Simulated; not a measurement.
Cu Kα1 powder pattern (kinematic, no thermal factors).
2θ (°) (relative intensity): 13.46 (100), 27.10 (45), 35.85 (45), 36.74 (51), 40.12 (63), 41.16 (13), 42.50 (35), 48.39 (13), 51.81 (24), 55.89 (5), 59.44 (19), 63.61 (7), 63.85 (17), 65.59 (13), 70.68 (19), 71.72 (2), 72.66 (6), 75.45 (5), 76.00 (7), 77.55 (10), 78.15 (9), 78.84 (12), 79.75 (6), 83.99 (3), 86.62 (6), 88.13 (5), 89.33 (2), 89.92 (10)

The pattern is computed from a structure relaxed with DFT PBE, scalar-relativistic, plane waves, PAW. No spin polarisation. Its elements are Al, Hg, O.

Give the structure.

AlHgO$_{2}$.
Space group R-3m:H (No. 166). a = 2.913 Å, b = 2.913 Å, c = 19.724 Å, α = 90.00°, β = 90.00°, γ = 120.00°
```tsv
atom	site	symmetry	x	y	z
Al	3a	-3m	0.0000	0.0000	0.0000
Hg	3b	-3m	0.6667	0.3333	0.8333
O	6c	3m	0.3333	0.6667	0.9511
```

A pattern alone doesn't exclude other cells with like lines; this is the one computed.

It was reached by relaxing an invented guess, and it needn't be the stable form of this composition.

Wall time of the runs with 4 atoms in the input, where recorded: PBE single point, 2.1 min; PBE cell relaxation, 4 min. They ran on one thread of Arm Neoverse V1. The times give a sense of scale, and aren't a controlled comparison. The hosts were shared, so the times are rough. The program was a development build.
